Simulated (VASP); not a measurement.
# H₂O: relaxation of the atoms

H₂O, molecule in box, 3 atoms in the cell. PBE; PAW potentials O, H (PBE set).

What the run is for: geometry.

## Input

INCAR:
```
SYSTEM = H2O
GGA = PE
ISMEAR = 0
SIGMA = 0.03
LWAVE = .FALSE.
LCHARG = .FALSE.
ISIF = 0
NSW = 120
PREC = Accurate
LASPH = .TRUE.
LREAL = .FALSE.
ALGO = Normal
EDIFF = 1E-6
NELM = 120
GGA_COMPAT = .FALSE.
IBRION = 2
EDIFFG = -0.01
NELMIN = 4
ENCUT = 800
EFERMI = MIDGAP
NELMDL = -8
```

KPOINTS:
```
k-points
0
Gamma
  1 1 1
```

POSCAR:
```
H2O
1.0
   10.0000000000      0.0000000000      0.0000000000
    0.0000000000     11.0000000000      0.0000000000
    0.0000000000      0.0000000000     10.0000000000
O H
1 2
Direct
    0.4607690000      0.5288040000      0.4828020000
    0.5379430000      0.5631720000      0.5279520000
    0.4790200000      0.4398100000      0.4810230000
```

Commands:
```
cat potpaw_PBE.64/O/POTCAR potpaw_PBE.64/H/POTCAR > POTCAR
mpirun -np 1 vasp_gam > vasp.out
```

## Result

- Ionic steps: 8
- SCF steps in all: 88

Ionic steps:

| Step | Energy (eV) | Largest force (eV/A) | SCF steps |
|---|---|---|---|
| 1 | -14.23543 | 1.1077 | 26 |
| 2 | -14.03150 | 5.9821 | 15 |
| 3 | -14.24886 | 0.1990 | 14 |
| 4 | -14.24887 | 0.1921 | 4 |
| 5 | -14.24685 | 0.4901 | 11 |
| 6 | -14.24923 | 0.0333 | 10 |
| 7 | -14.24930 | 0.0146 | 4 |
| 8 | -14.24932 | 0.0035 | 4 |

VASP 6.6.1 took 699 s on 1 core (Intel Xeon Platinum 8488C (Sapphire Rapids)), a shared host.
